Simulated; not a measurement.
Method: DFT PBE, scalar-relativistic, plane waves, PAW. Settings: cutoff 420 eV, Γ-centred meshes spaced at most about 0.3 Å⁻¹, and about 0.25 Å⁻¹ or finer for metals (2π included), Gaussian smearing. No spin polarisation.

All energies are static (0 K, no zero-point motion).

Question: Order these relaxed structures of Sn3H by energy, lowest first, with the energy over the lowest of them.
1.

```xyz
4
Lattice="0.0000 3.5871 3.5871 3.5871 0.0000 3.5871 3.5871 3.5871 0.0000" Properties=species:S:1:pos:R:3 pbc="T T T"
Sn    5.3806    5.3806    5.3806
Sn    1.7935    1.7935    1.7935
Sn    0.0000    0.0000    0.0000
H     3.5871    3.5871    3.5871
```

2.

```xyz
4
Lattice="4.5226 0.0000 0.0000 0.0000 4.5226 0.0000 0.0000 0.0000 4.5226" Properties=species:S:1:pos:R:3 pbc="T T T"
Sn    0.0000    2.2613    2.2613
Sn    2.2613    0.0000    2.2613
Sn    2.2613    2.2613    0.0000
H     0.0000    0.0000    0.0000
```

3.

```xyz
4
Lattice="4.6712 0.0000 0.0000 0.0000 4.6712 0.0000 0.0000 0.0000 4.6712" Properties=species:S:1:pos:R:3 pbc="T T T"
Sn    2.3356    0.0000    0.0000
Sn    0.0000    2.3356    0.0000
Sn    0.0000    0.0000    2.3356
H     0.0000    0.0000    0.0000
```

Answer: 3 (0 meV/atom), 1 (16 meV/atom), 2 (92 meV/atom). Forms: cell 3 anti-ReO3 type, Pm-3m; cell 1 BiF3 (D0_3) type, Fm-3m; cell 2 Cu3Au (L1_2) type, Pm-3m. Counting Sn atoms around H (those within 1.25 times the shortest such distance or 1.15 times the sum of covalent radii; a plus sign parts nearer from farther groups; the shortest distance is added where it is long for a bond): cell 3 has H 6; cell 1 has H 8+6 from 3.1 Å; cell 2 has H 12 from 3.2 Å. All come from invented guesses. The lowest form computed isn't among them: it has space group P-6m2 (No. 187), 21.9 Å³/atom and lies 115 meV/atom below the best shown. Even the lowest of the cells shown lies +0.41 eV/atom against the elements.

The k mesh leaves some 4 meV/atom of noise in the energy of each metallic cell. With hydrogen, zero-point motion can shift such differences by 10 meV/atom or more. Cells relaxed within their symmetry can be saddle points. Some types were kept out of the candidates beforehand, so the set may lack a known form.
